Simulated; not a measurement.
A run of the program is set up as follows.

input.yaml

```yaml
crystal:
  lattice:
    - [0.0, 2.878, 2.878]
    - [2.878, 0.0, 2.878]
    - [2.878, 2.878, 0.0]
  atoms:
    - { symbol: "Y", position: [0.5, 0.5, 0.5] }
    - { symbol: Cu, position: [0.0, 0.0, 0.0] }
hamiltonian:
  xc: pbe
  pseudopotentials: { kind: paw }
kpoints:
  mp_grid: { grid: [8, 8, 8] }
  band_path:
    path:
      - [[0.0, 0.0, 0.0], [0.5, 0.0, 0.5], [0.5, 0.25, 0.75], [0.375, 0.375, 0.75], [0.0, 0.0, 0.0], [0.5, 0.5, 0.5], [0.625, 0.25, 0.625], [0.5, 0.25, 0.75], [0.5, 0.5, 0.5], [0.375, 0.375, 0.75]]
      - [[0.625, 0.25, 0.625], [0.5, 0.0, 0.5]]
    npoints: 14
scf:
  occupations: { method: fermi_dirac, width: 0.05 }
  n_extra_bands: 6
output:
  forces: true
  stress: true
  eigenvalues: true
  fatbands: false
```

Potentials or basis: built-in PAW.

Command:

```sh
$ dft run input.yaml --threads 2 --pin off --max-ram 5632MiB --backend cpu --events-out ev --progress --plain --runs-dir out
```

Task: Estimate the pressure.

Result: 0.0 GPa.

Task: Estimate the band gap on the k mesh.

Result: None (metal or under the smearing width).

Levels at the corners of the path, in eV from the Fermi level:
```csv
point,band 12,band 13,band 14,band 15,band 16,band 17,band 18,band 19
Γ,-3.37,-3.37,-3.37,2.03,2.03,2.03,3.30,3.30
X,-3.12,-2.97,-2.97,-0.40,0.66,3.35,3.35,4.06
W,-3.25,-2.96,-2.72,-0.13,-0.13,0.41,4.13,4.21
K,-3.10,-3.00,-2.92,-0.34,-0.33,1.55,2.94,3.71
Γ,-3.37,-3.37,-3.37,2.03,2.03,2.03,3.30,3.30
L,-3.02,-3.02,-2.58,-2.10,0.37,0.37,3.59,3.59
U,-3.10,-3.00,-2.92,-0.34,-0.33,1.55,2.94,3.71
W,-3.25,-2.96,-2.72,-0.13,-0.13,0.41,4.13,4.21
L,-3.02,-3.02,-2.58,-2.10,0.37,0.37,3.59,3.59
K,-3.10,-3.00,-2.92,-0.34,-0.33,1.55,2.94,3.71
U,-3.10,-3.00,-2.92,-0.34,-0.33,1.55,2.94,3.71
X,-3.12,-2.97,-2.97,-0.40,0.66,3.35,3.35,4.06
```

Run time: the PBE band structure behind this (2 atoms in its input) took 1.8 s of wall time on 2 threads of Arm Neoverse V2, with a peak memory of 0.34 GiB. The host was shared, and the program was a development build.
